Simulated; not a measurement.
# Energy ranking of AlGa₂Sb₃ structures

Computed with DFT PBE, scalar-relativistic, plane waves, PAW. Settings: cutoff 420 eV, Γ-centred meshes spaced at most about 0.3 Å⁻¹, and about 0.25 Å⁻¹ or finer for metals (2π included), Gaussian smearing. No spin polarisation.

The zero of energy is the elements' standard structures at the same level; no fitted shifts are applied.

Temperature and zero-point effects are left out. The comparison covers the computed candidates alone. The k mesh leaves some 4 meV/atom of noise in the energy of each metallic cell. Spin–orbit coupling, which can matter for Sb, is left out. Kohn–Sham gaps at this level usually fall short of measured ones. The missing spin–orbit coupling can work the other way here. The zero gap of P3m1 at 30.0 Å³/atom, P6_3mc may come from the functional, which often closes small gaps.

Invented guesses were relaxed alike, and ends that match in structure were merged. ΔE counts from the first row. Coordination counts Sb atoms around Al and Ga (those within 1.25 times the shortest such distance or 1.15 times the sum of covalent radii, 1.27 where that leaves under three). The ends were matched against large subsets of the Crystallography Open Database and the Materials Project, so a missing match doesn't prove that a structure is unreported.

| # | reached from | type and space group | atoms | Å³/atom | coordination | ΔE (meV/atom) | gap on mesh (eV) | in databases | checks |
| --- | --- | --- | --- | --- | --- | --- | --- | --- | --- |
| 1 | Al and Ga ordered on zinc blende sites | P3m1 (No. 156) | 6 | 30.1 | Al 4, Ga 4 | 0 | 0.06 | no match | no imaginary mode on a 2×2×1 q mesh |
| 2 | Al and Ga ordered on zinc blende sites | I-4m2 (No. 119) | 6 | 30.0 | Al 4, Ga 4 | 1 | 0.16 | no match | - |
| 3 | Al and Ga ordered on wurtzite sites | P3m1 (No. 156) | 12 | 30.0 | Al 4, Ga 4 | 11 | 0.00 | no match | - |
| 4 | Al and Ga ordered on wurtzite sites | P6_3mc (No. 186) | 12 | 30.0 | Al 4, Ga 4 | 11 | 0.00 | no match | - |

The first two are tied within the noise. The first: Space group P3m1 (No. 156), trigonal, a = 4.397 Å, c = 10.767 Å. Around Al lie 4 Sb at 2.69–2.70 Å; around Ga on its first site lie 4 Sb at 2.69 Å; Ga on its second site has 4 Sb at 2.69–2.70 Å; Sb on its first site is surrounded by 4 Ga at 2.69 Å; Sb on its second site is surrounded by 3 Ga at 2.69 Å and 1 Al at 2.70 Å; 1 more site not described. Its energy over the elements is −0.167 eV/atom. Whether it is stable depends on the other phases of the system, which aren't compared here. An observed structure of this formula, if there is one, may be missing.

```cif
data_structure
_symmetry_space_group_name_H-M 'P3m1'
_symmetry_Int_Tables_number 156
_cell_length_a 4.3974
_cell_length_b 4.3974
_cell_length_c 10.7671
_cell_angle_alpha 90.000
_cell_angle_beta 90.000
_cell_angle_gamma 120.000
_cell_volume 180.31
loop_
_atom_site_label
_atom_site_type_symbol
_atom_site_symmetry_multiplicity
_atom_site_Wyckoff_symbol
_atom_site_fract_x
_atom_site_fract_y
_atom_site_fract_z
_atom_site_occupancy
Al1 Al 1 b 0.33333 0.66667 0.41633 1
Ga1 Ga 1 a 0.00000 0.00000 0.75043 1
Ga2 Ga 1 c 0.66667 0.33333 0.08298 1
Sb1 Sb 1 a 0.00000 0.00000 0.99999 1
Sb2 Sb 1 b 0.33333 0.66667 0.66695 1
Sb3 Sb 1 c 0.66667 0.33333 0.33333 1
```

The second: Space group I-4m2 (No. 119), tetragonal, a = 4.397 Å, c = 18.648 Å. Al is surrounded by 4 Sb at 2.69 Å; Ga has 4 Sb at 2.69 Å; around Sb on a site of symmetry -4m2 lie 4 Ga at 2.69 Å; around Sb on a site of symmetry 2mm lie 2 Al at 2.69 Å and 2 Ga at 2.69 Å. Counting Sb atoms around Al and Ga, the first and the second both have Al 4, Ga 4. Shaken at random and relaxed again, row 1 came back. Cells without such a test can be saddle points.
